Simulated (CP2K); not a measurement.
Runs of CP2K 2026.2 on MgSe. It takes space group Pm-3m (No. 221, cubic). Conventional cell: a = 3.448 Å, b = 3.448 Å, c = 3.448 Å, α = 90.00°, β = 90.00°, γ = 90.00°. Around Mg (site symmetry m-3m) lie 8 Se at 2.99 Å. Se (site symmetry m-3m) has 8 Mg at 2.99 Å as nearest neighbours. The cell was built by a generator and needn't be a form met in nature.

```csv
potentials or basis,gap on the mesh (eV),pressure (GPa)
"POTENTIAL_UZH Mg GTH-SCAN-q10, Se GTH-SCAN-q6; DZVP-MOLOPT-SR-GTH basis",none,0.8
"POTENTIAL_UZH Mg GTH-PBE0-q10, Se GTH-PBE0-q6; DZVP-MOLOPT-SR-GTH basis",none,(a)
"GTH_POTENTIALS Mg GTH-PADE-q10, Se GTH-PADE-q6; DZVP-MOLOPT-SR-GTH basis",none,0.7
"GTH_POTENTIALS Mg GTH-PBE-q10, Se GTH-PBE-q6; DZVP-MOLOPT-SR-GTH basis",none,1.6
"GTH_POTENTIALS Mg GTH-BLYP-q10, Se GTH-BLYP-q6; DZVP-MOLOPT-SR-GTH basis",none,1.6
```

Alike in all rows: task single point; level PBE; no spin polarisation; cell as given; k mesh 8 × 8 × 8; smearing fermi-dirac 0.05 eV.

Problem. Estimate the missing entries.

Solution. (a) 1.0.

Caveats: the basis of atomic orbitals isn't converged, which shifts pressures, moduli and gaps; the potentials were made for another functional, which shifts forces and pressure (some runs).

A k mesh can miss the band edges, and the runs leave out spin-orbit coupling on Se.

A gap of «none» marks a metal or a gap under the smearing width.

Time and hardware: 5 timed runs behind this (PBE single point; inputs of 2 atoms) needed 35 to 39 s of wall time each (median 36 s), on one thread of AMD EPYC 7571. Launch command: `OMP_NUM_THREADS=1 cp2k.psmp -i mgse_scf.inp -o mgse_scf.out`. The hosts were shared, so the times are rough.
